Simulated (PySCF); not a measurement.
The system is C2OH4, in a box.

```
CELL_PARAMETERS angstrom
12.00000 0.00000 0.00000
0.00000 11.00000 0.00000
0.00000 0.00000 12.00000
ATOMIC_POSITIONS crystal
C 0.44330 0.45903 0.47654
C 0.54784 0.49877 0.52660
O 0.46535 0.58390 0.49466
H 0.44207 0.43069 0.38977
H 0.37881 0.41992 0.52909
H 0.56009 0.48882 0.61589
H 0.62336 0.49959 0.47658
```

Base run:

| Property | Result |
| --- | --- |
| Program | PySCF 2.14.0 |
| Functional | OLYP |
| Potentials or basis | def2-svp (all-electron) |
| k mesh | 1 × 1 × 1 |
| Occupations | fixed |
| Spin | no spin polarisation |

Its results: gap between the frontier levels 7.16 eV.

Problem. The run is repeated on the same cell with these changes: functional from OLYP to PBE. What comes out?

Solution. Gap between the frontier levels 7.34 eV.

Caveats: this is a molecule in a periodic box at the Γ point, so its band gap is the HOMO-LUMO gap; the basis of atomic orbitals isn't converged, which shifts pressures, moduli and gaps.

Of two timed runs behind this (inputs of 7 atoms), the shorter took 17 s of wall time and the longer 27 s, on 2 threads of Intel Xeon at 2.5 GHz (Skylake/Cascade Lake). The hosts were shared with other jobs, which can slow a run.
